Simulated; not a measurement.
**Structure relaxation of Re3Se**

Theory: DFT PBE, scalar-relativistic, plane waves, PAW. Cutoff 420 eV, Γ-centred k mesh, Gaussian smearing, no spin polarisation in the final step.

The start puts Re3Se on the Cu3Au (L1_2) structure type (Pm-3m, No. 221), with Se in place of Au, Re in place of Cu, at a guessed volume.

```
CELL_PARAMETERS angstrom
4.07426 0.00000 0.00000
0.00000 4.07426 0.00000
0.00000 0.00000 4.07426
ATOMIC_POSITIONS crystal
Re 0.00000 0.50000 0.50000
Re 0.50000 0.00000 0.50000
Re 0.50000 0.50000 0.00000
Se 0.00000 0.00000 0.00000
```

Steps on the 4×4×4 mesh (4 atoms). 5 of 5 steps are shown, and the free energy counts from the last. Trial steps that were taken back and renewals of the plane-wave basis can be among the rows.

```tsv
step	ΔF (meV/atom)	V (Å³/atom)	P (GPa)
1	63.1	16.91	-15.36
2	67.0	14.55	20.24
3	0.0	15.80	-1.87
4	-0.8	15.66	0.29
5	0.0	15.66	0.29
```

A final relaxation ran on a 12×12×12 mesh. The relaxed crystal, Pm-3m (No. 221):

```
Re Se
1.0
     3.96426    0.00000    0.00000
     0.00000    3.96426    0.00000
     0.00000    0.00000    3.96426
Re Se
3 1
Cartesian
  0.0000 1.9821 1.9821
  1.9821 0.0000 1.9821
  1.9821 1.9821 0.0000
  0.0000 0.0000 0.0000
```

```
Volume per atom          : 15.57 Å³
Density                  : 16.99 g/cm³
Energy over the elements : 1.08 eV/atom
Gap on the 12×12×12 mesh : 0 eV (a metal)
```

Energies over the elements count from the elements' standard structures at the same level, with no empirical corrections.

The final run used a 12×12×12 mesh on its 4-atom cell and 0.10 eV smearing. The k mesh leaves about 4 meV/atom of noise in metals. Spin–orbit coupling is left out.

A structure relaxed within its symmetry needn't be a true minimum.

Cost: 3 runs of about 1.3 core-minutes in all, on Arm Neoverse V2 (shared hosts).